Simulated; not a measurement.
This run works on a generated trial structure, not on a known crystal.

Input and command of a plane-wave DFT calculation:

```yaml
crystal:
  lattice:
    - [3.21708615, 0.0, 0.0]
    - [-1.60854308, 2.78607833, 0.0]
    - [0.0, 0.0, 3.13874633]
  atoms:
    - { symbol: Er, position: [0.66666667, 0.33333333, 0.5] }
    - { symbol: O, position: [0.33333333, 0.66666667, 0.0] }
basis:
  ecutwfc: 770
kpoints:
  mp_grid: { grid: [18, 18, 18] }
hamiltonian:
  xc: pbe
  pseudopotentials:
    kind: paw
    paw: { Er: "pseudopotentials/pbe/nc/lanthanide_3plus/Er.nc.paw" }
scf:
  occupations: { method: gaussian, width: 0.1 }
output:
  forces: true
  stress: true
  eigenvalues: true
  write_density: true
  write_potential: true
  elf: true
  volumetric_format: npy
relax:
  adjacent_minimum: "off"
  f_tol: 0.01
  max_steps: 80
  cell: { stress_tol: 0.05 }
```

```bash
dft run input.yaml --threads 1 --pin off --max-ram 2560MiB --backend cpu --events-out ev --progress --plain --runs-dir out
```

Processor: Intel(R) Xeon(R) Processor @ 2.50GHz (Skylake/Cascade Lake), 1 thread, on a host shared with other jobs.

Question: How long does it run, and how much memory does it take?

Answer: About 5.7 min, peak memory 0.69 GiB. It solves 13 bands at 370 k points (after reduction by symmetry) with about 1327 plane waves (on the last cell), in 33 SCF iterations over 5 ionic steps.

With its 4f electrons in the core of a norm-conserving potential, the lanthanide is trivalent by construction, without f bands, f moments or other valences.
